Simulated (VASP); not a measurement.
# Ta: equation of state

Ta, Fm-3m (no. 225), 1 atom in the cell. SCAN; PAW potentials Ta_pv (PBE set).

What the run is for: equation of state; Volumes (times the given one): 0.91, 0.94, 0.97, 1, 1.03, 1.06, 1.09.

## Input

INCAR:
```
SYSTEM = Ta
  ALGO = Normal
  EDIFF = 1E-7
  ENCUT = 590
  GGA_COMPAT = .FALSE.
  ISIF = 2
  ISMEAR = -1
  LASPH = .TRUE.
  LCHARG = .FALSE.
  LMIXTAU = .TRUE.
  LREAL = .FALSE.
  LWAVE = .FALSE.
  METAGGA = SCAN
  NELM = 120
  NSW = 0
  PREC = Accurate
  SIGMA = 0.02
```

KPOINTS:
```
Automatic mesh
0
Gamma
  21 21 21
  0 0 0
```

POSCAR.step1:
```
Ta
1.0
    0.0000000000      2.0446999486      2.0446999486
    2.0446999486      0.0000000000      2.0446999486
    2.0446999486      2.0446999486      0.0000000000
Ta
1
Direct
    0.0000000000      0.0000000000      0.0000000000
```

POSCAR.step2:
```
Ta
1.0
    0.0000000000      2.0669266894      2.0669266894
    2.0669266894      0.0000000000      2.0669266894
    2.0669266894      2.0669266894      0.0000000000
Ta
1
Direct
    0.0000000000      0.0000000000      0.0000000000
```

POSCAR.step3:
```
Ta
1.0
    0.0000000000      2.0886854114      2.0886854114
    2.0886854114      0.0000000000      2.0886854114
    2.0886854114      2.0886854114      0.0000000000
Ta
1
Direct
    0.0000000000      0.0000000000      0.0000000000
```

POSCAR.step4:
```
Ta
1.0
    0.0000000000      2.1100000000      2.1100000000
    2.1100000000      0.0000000000      2.1100000000
    2.1100000000      2.1100000000      0.0000000000
Ta
1
Direct
    0.0000000000      0.0000000000      0.0000000000
```

POSCAR.step5:
```
Ta
1.0
    0.0000000000      2.1308924478      2.1308924478
    2.1308924478      0.0000000000      2.1308924478
    2.1308924478      2.1308924478      0.0000000000
Ta
1
Direct
    0.0000000000      0.0000000000      0.0000000000
```

POSCAR.step6:
```
Ta
1.0
    0.0000000000      2.1513830553      2.1513830553
    2.1513830553      0.0000000000      2.1513830553
    2.1513830553      2.1513830553      0.0000000000
Ta
1
Direct
    0.0000000000      0.0000000000      0.0000000000
```

POSCAR.step7:
```
Ta
1.0
    0.0000000000      2.1714906045      2.1714906045
    2.1714906045      0.0000000000      2.1714906045
    2.1714906045      2.1714906045      0.0000000000
Ta
1
Direct
    0.0000000000      0.0000000000      0.0000000000
```

Commands (each step's output is kept before the next begins):
```
cat potpaw_PBE.64/Ta_pv/POTCAR > POTCAR
cp POSCAR.step1 POSCAR
mpirun -np 1 vasp_std > vasp.out
cp POSCAR.step2 POSCAR
mpirun -np 1 vasp_std > vasp.out
cp POSCAR.step3 POSCAR
mpirun -np 1 vasp_std > vasp.out
cp POSCAR.step4 POSCAR
mpirun -np 1 vasp_std > vasp.out
cp POSCAR.step5 POSCAR
mpirun -np 1 vasp_std > vasp.out
cp POSCAR.step6 POSCAR
mpirun -np 1 vasp_std > vasp.out
cp POSCAR.step7 POSCAR
mpirun -np 1 vasp_std > vasp.out
```

## Result

- Equilibrium volume (A^3/atom): 18.115
- Bulk modulus (GPa): 203.7
- Pressure derivative of the modulus: 3.8
- Volume at zero printed pressure (A^3/atom): 18.113

Energy over volume:

| Volume (A^3/atom) | Energy (eV/atom) | Pressure (GPa) |
|---|---|---|
| 17.0970 | -66.29409 | 13.06 |
| 17.6606 | -66.32644 | 5.40 |
| 18.2242 | -66.33356 | -1.24 |
| 18.7879 | -66.31896 | -6.93 |
| 19.3515 | -66.28572 | -11.86 |
| 19.9151 | -66.23641 | -16.13 |
| 20.4788 | -66.17318 | -19.87 |

VASP 6.6.1 took 1353 s on 1 core (Intel Xeon Platinum 8375C @ 2.90GHz (Ice Lake)), a shared host.
